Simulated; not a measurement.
The cell of AlCu is invented: ordered superstructure of diamond (R-3m, No. 166) (sublattice all; occupants of the shared sites, in ratio, Al: 2, Cu: 2). The dimensions are guesses.

Space group R-3m:H (No. 166). a = 3.736 Å, b = 3.736 Å, c = 18.304 Å, α = 90.00°, β = 90.00°, γ = 120.00°
```
atom  site  symmetry       x       y       z
  Al    6c        3m  0.3333  0.6667  0.1042
  Cu    6c        3m  0.6667  0.3333  0.2708
```

Level of theory: DFT PBE, scalar-relativistic, plane waves, PAW. Cutoff 420 eV, Gaussian smearing, Γ-centred meshes. Cell and atoms relax first on a coarse mesh and then on a finer one. In between, the cell is made exact in the group found at 0.06 Å. In metals the finer mesh still leaves noise of several meV/atom or more. The steps can't lower the symmetry of their start. No spin polarisation.

A guess keeps its type if space group and coordination stay and the shape of the cell changes little (axis ratios within about 15 %, angles within 6°); the volume may change.

Problem. Does this structure survive the relaxation?

Solution. It doesn't keep its type. The symmetry stays R-3m (No. 166). The volume per atom shrinks by 19.3 %, from 18.4 to 14.9 Å³. The shortest distance goes from 2.29 Å (Al–Cu, Al–Al and Cu–Cu) to 2.43 Å (Cu–Cu). The ratio c/a of the conventional cell changes by a factor of 2.12. Counting neighbours within 15 % of an atom's shortest distance, the start has Al 4, Cu 4 and the end Al 10, Cu 10. In detail, at the end Al is surrounded by 3 Cu at 2.60 Å and 7 Al at 2.71–2.78 Å; Cu is surrounded by 1 Cu at 2.43 Å, 3 Al at 2.60 Å and 6 Cu at 2.71 Å.

```
Al Cu
1.0
     1.35418    0.78184    9.37003
    -1.35418    0.78184    9.37003
     0.00000   -1.56367    9.37003
Al Cu
2 2
Direct
  0.45049 0.45049 0.45049
  0.54951 0.54951 0.54951
  0.95677 0.95677 0.95677
  0.04323 0.04323 0.04323
```

The last run used an 18×18×18 mesh for its 4-atom cell and Gaussian smearing of 0.10 eV. A structure relaxed within its symmetry needn't be a true minimum.

Wall time of the runs with 4 atoms in the input, where recorded: PBE single point, 7.8 s; PBE cell relaxation (2 runs), 3 to 12 min each. They ran on one thread of Arm Neoverse N1. Launch command: `dft run input.yaml --threads 1 --pin off --max-ram 2560MiB --backend cpu --events-out ev --progress --plain --runs-dir out`. The times give a sense of scale, and aren't a controlled comparison. The hosts were shared with other jobs. The program was a development build.
